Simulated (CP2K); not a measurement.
The system is AlRu.

```xyz
2
Lattice="2.8507 0.0000 0.0000 0.0000 2.8507 0.0000 0.0000 0.0000 3.8660" Properties=species:S:1:pos:R:3 pbc="T T T"
Al    1.4254    1.4254    1.9330
Ru    0.0000    0.0000    0.0000
```

The cell was built by a generator and needn't be a form met in nature.

- Program: CP2K 2026.2
- Task: single point
- Functional: PBE
- Potentials or basis: POTENTIAL_UZH Al GTH-PBE-q3, Ru GTH-PBE-q16; TZVP-MOLOPT-PBE-GTH basis
- Density cutoff: 6123 eV
- k mesh: 9 × 9 × 7
- Occupations: fermi-dirac, width 0.05 eV
- Spin: no spin polarisation

On this cell: pressure -16.0 GPa; largest force under 0.003 eV/Å; band gap on the k mesh none (metal or under the smearing width).

The same run follows on a disturbed copy (atoms moved at random, drawn with an rms of 0.05 Å):

```xyz
2
Lattice="2.8507 0.0000 0.0000 0.0000 2.8507 0.0000 0.0000 0.0000 3.8660" Properties=species:S:1:pos:R:3 pbc="T T T"
Al    1.3849    1.4695    1.9739
Ru    0.0134    0.0252    0.0536
```

Q: What does the disturbed cell give?

A: The energy (extrapolated to zero smearing) moves by +1.7 meV/atom; pressure -15.9 GPa; largest force 0.122 eV/Å; band gap on the k mesh none (metal or under the smearing width).

Forces on the atoms (eV/Å):
```
Al   0.107 -0.038  0.045
Ru  -0.107  0.038 -0.045
```

Stress tensor (GPa, compression positive):
```
-11.94  -0.04   0.05
 -0.04 -11.91  -0.02
  0.05  -0.02 -23.82
```

Caveats: the basis of atomic orbitals isn't converged, which shifts pressures, moduli and gaps; so large a pressure means that the cell lies far from this level's equilibrium, or that cutoff or potentials fall short (some runs).

Of two timed runs behind this (PBE single point; inputs of 2 atoms), the shorter needed 52 s of wall time and the longer 79 s, on one thread of Arm Neoverse V2. Launch command: `OMP_NUM_THREADS=1 cp2k.psmp -i alru_scf.inp -o alru_scf.out`. The hosts were shared with other jobs.
